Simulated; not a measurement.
## ZnCdS₂ and its competing phases

The calculation used DFT PBE, scalar-relativistic, plane waves, PAW. Settings: cutoff 420 eV, Γ-centred meshes spaced at most about 0.3 Å⁻¹ (2π included), Gaussian smearing. No spin polarisation.

Formation energies are uncorrected and refer to the elements' standard structures at the same level.

All energies are static (0 K, no zero-point motion). The reference form of S is held partly by dispersion forces, which this level lacks.

The competitors are the elements and 10 reference phases of this chemical system (from databases or known types, among them Cd2S, CdS, CdS2, Zn3Cd, Zn3CdS4, ZnCd3S4, ZnCdS2, ZnS), relaxed at the same level; other known phases may be missing.

The candidate was reached from: Zn/Cd ordered on a cell of ZnS.

```
CELL_PARAMETERS angstrom
4.00789 0.00000 0.00000
-2.00395 3.47094 0.00000
0.00000 0.00000 13.22689
ATOMIC_POSITIONS crystal
Zn 0.00000 0.00000 0.99963
Zn 0.00000 0.00000 0.49963
Cd 0.33333 0.66667 0.25256
Cd 0.66667 0.33333 0.75256
S 0.00000 0.00000 0.17705
S 0.00000 0.00000 0.67705
S 0.33333 0.66667 0.44576
S 0.66667 0.33333 0.94576
```

Problem. Where does it stand against these competitors?

Solution. Not stable. Its formation energy is -0.710 eV/atom. The lowest competing mixture at this composition is this:

```csv
phase,space group,source,share of atoms,ΔE_f (eV/atom)
CdS,P6_3mc (No. 186),COD,0.5000,-0.660
ZnS,F-43m (No. 216),COD,0.5000,-0.822
```

The mixture lies at -0.741 eV/atom, and the candidate lies 31 meV/atom above it. The candidate matches no cell in the subsets of the Crystallography Open Database and the Materials Project at hand. Such a margin is small enough for a metastable phase. Checks: no imaginary mode on a 2×2×1 q mesh.
